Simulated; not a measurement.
# How an unstable TaBe structure lowers its energy

These are results of DFT PBE, scalar-relativistic, plane waves, PAW, not measurements. All cells share a 420 eV cutoff and Γ-centred k meshes spaced at most 0.3 Å⁻¹ (0.19 for metals, 2π included).

The start was the caesium chloride type (Pm-3m, No. 221), relaxed within its symmetry. A cell of 8 atoms (4 times the primitive one) was then disturbed at random, relaxed without symmetry and relaxed once more on a fine mesh. For metals, differences of a few meV/atom aren't resolved. Spin–orbit coupling is left out.

Before:

```
Ta Be
1.0
     2.99293    0.00000    0.00000
     0.00000    2.99293    0.00000
     0.00000    0.00000    2.99293
Ta Be
1 1
Direct
  0.00000 0.00000 0.00000
  0.50000 0.50000 0.50000
```

After:

```
Ta Be
1.0
     2.81416   -3.45556    0.00000
     2.81416    3.45556    0.00000
     0.00000    0.00000    2.76519
Ta Be
2 2
Direct
  0.27169 0.72831 0.00000
  0.72831 0.27169 0.00000
  0.79548 0.79548 0.50000
  0.20452 0.20452 0.50000
```

Q: Is this a distortion of the same structure or a reconstruction, and what lowers the energy?

A: A distortion: the Ta–Be network is kept, and Pm-3m (No. 221) becomes Cmmm (No. 65). Each Ta has on average 5 Ta contacts in place of 6, shorter on average (2.99 → 2.87 Å).

Q: What does it gain?

A: 115 meV/atom, with the volume going from 13.40 to 13.45 Å³/atom. Against the elements the energy goes from 0.11 to 0.00 eV/atom.

Cost: 4 runs of about 7.2 core-minutes in all, on Arm Neoverse V2 (shared hosts).